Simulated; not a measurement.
# CrAs, one cell by several methods

```
Cr As
1.0
     0.00000    2.82192    2.82192
     2.82192    0.00000    2.82192
     2.82192    2.82192    0.00000
Cr As
1 1
Direct
  0.00000 0.00000 0.00000
  0.25000 0.25000 0.25000
```

Atoms are numbered in the order listed.

The structure comes from a relaxation in the same program, started in the zincblende type, and has space group F-43m. Whether it is a known phase or the ground state wasn't checked.

The magnetic state is the one reached from the start moments; no search over orders was made, so it needn't be the ground state.

Levels of theory: DFT, PBE, PAW with the program's default frozen-core files, scalar-relativistic; DFT, PBE, all-electron PAW with datasets made for the crystal, scalar-relativistic; DFT, PBE, all-electron LAPW, scalar-relativistic.

For PAW: a Γ-centred 10×10×10 k mesh, Fermi–Dirac smearing of 0.05 eV, cutoff 420 eV, spin-polarised from start moments Cr1 3 μB. The crystal-made all-electron datasets (AE datasets) take a cutoff of 320 eV at this cell. LAPW targets a basis error of 0.25 meV/atom. The runs share mesh, smearing and spin set-up. Plane-wave (PAW) pressures include the program's estimate of the Pulay term.

Stress and pressure are positive in compression.

Levels count from the Fermi level.

```tsv
quantity	PAW	AE datasets	LAPW
pressure (GPa)	0.00	0.01	0.01
moment of the cell (μB)	3.000	3.000	3.000
highest filled spin-up level at Γ (eV)	-1.448	-1.455	-1.455
lowest empty spin-up level at Γ (eV)	3.251	3.249	3.249
highest filled spin-up level at X (eV)	-0.101	-0.100	-0.100
```

PAW's pressure differs from the LAPW value by about 0.01 GPa or less. Datasets made for the crystal and LAPW share parts of one code, so their agreement isn't an independent check.

Cost: 3 timed runs behind this (inputs of 2 atoms) took 32 to 74 s of wall time each, on one thread (processor not recorded). Launch command: `dft run input.yaml --threads 1 --pin off --max-ram 3072MiB --backend cpu --events-out ev --progress --plain --runs-dir out`. The program was a development build.
